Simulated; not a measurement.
Computed with DFT PBE, scalar-relativistic, plane waves, PAW. Settings: cutoff 420 eV, Γ-centred meshes spaced at most about 0.3 Å⁻¹, and about 0.25 Å⁻¹ or finer for metals (2π included), Gaussian smearing. No spin polarisation.

All energies are static (0 K, no zero-point motion).

Two relaxed structures of MgTe5:

A. Space group P-62m (No. 189), hexagonal, a = 7.163 Å, c = 4.139 Å. Mg is surrounded by 6 Te at 3.06 Å; Te on a site of symmetry m2m has 2 Mg at 3.06 Å and 4 Te at 3.22 Å; around Te on a site of symmetry -6 lie 6 Te at 3.22 Å.

B. Space group F-43m (No. 216), cubic, a = 9.006 Å. Around Mg lie 16 Te at 3.73–3.90 Å; Te on a site of symmetry 3m has 6 Te at 3.18–3.19 Å, 3 Te at 3.73 Å and 3 Mg at 3.73 Å; around Te on a site of symmetry -43m lie 12 Te at 3.73 Å and 4 Mg at 3.90 Å.

Task: Which form is favoured at zero pressure, and by what margin per atom?

Result: A is lower, by 0.36 eV/atom. A has space group P-62m (No. 189), 30.7 Å³/atom and no gap on its mesh; B has space group F-43m (No. 216), 30.4 Å³/atom and no gap. Counting Te atoms around Mg (those within 1.25 times the shortest such distance or 1.15 times the sum of covalent radii, 1.27 where that leaves under three; the shortest distance is added where it exceeds 1.18 times the sum of covalent radii), A has Mg 6 and B has Mg 16 from 3.7 Å. Both come from invented guesses. The lowest form computed isn't among them: it has space group P4/mmm (No. 123), 36.3 Å³/atom and lies 170 meV/atom below the best shown.

These runs have no spin–orbit coupling, which can matter for Te. Cells relaxed within their symmetry can be saddle points. Some types were kept out of the candidates beforehand, so the set may lack a known form.
